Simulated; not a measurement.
HfBe$_{2}$ from its elements: all-electron against pseudopotential results

```yaml
crystal:
  lattice:
    - [3.77699, 0.00000, 0.00000]
    - [-1.88849, 3.27097, 0.00000]
    - [0.00000, 0.00000, 3.18786]
  atoms:
    - { symbol: Hf, position: [0.00000, 0.00000, 0.00000] }
    - { symbol: Be, position: [0.33333, 0.66667, 0.50000] }
    - { symbol: Be, position: [0.66667, 0.33333, 0.50000] }
```

The cell comes from a relaxation on PAW files under the same functional, begun from a database entry that needn't be the ground state.

Level of theory: DFT with PBE, scalar-relativistic, in the program; a Γ-centred 11×11×11 k mesh, Fermi–Dirac smearing of 0.05 eV, no spin polarisation. LAPW: all electrons, basis error target 0.5 meV/atom; PAW: frozen-core files, cutoff 420 eV.

The elements are taken as Be hcp, Hf hcp, each relaxed on PAW files under the same functional and computed by the same method as the compound; zero-point and thermal terms are left out.

Spin–orbit coupling is left out, which matters for the heavy atoms.

(1) What is the formation energy by LAPW, and how far do the other methods lie from it?

(2) Give the LAPW value for one formula unit in kJ/mol.

Results:

(1) -0.169 eV/atom; PAW -0.1 meV/atom. The compound is bound against these elements; other compounds of the system weren't compared.

(2) -0.169 eV/atom × 3 atoms × 96.485 kJ/(mol·eV) = -48.9 kJ/mol, at zero temperature and without zero-point motion.

Of two timed runs behind this (inputs of 3 atoms), the shorter took 6.3 s of wall time and the longer 31 s, on one thread of Arm Neoverse V1. Launch command: `dft run input.yaml --threads 1 --pin off --max-ram 3072MiB --backend cpu --events-out ev --progress --plain --runs-dir out`. The hosts were shared, so the times are rough. The program was a development build.
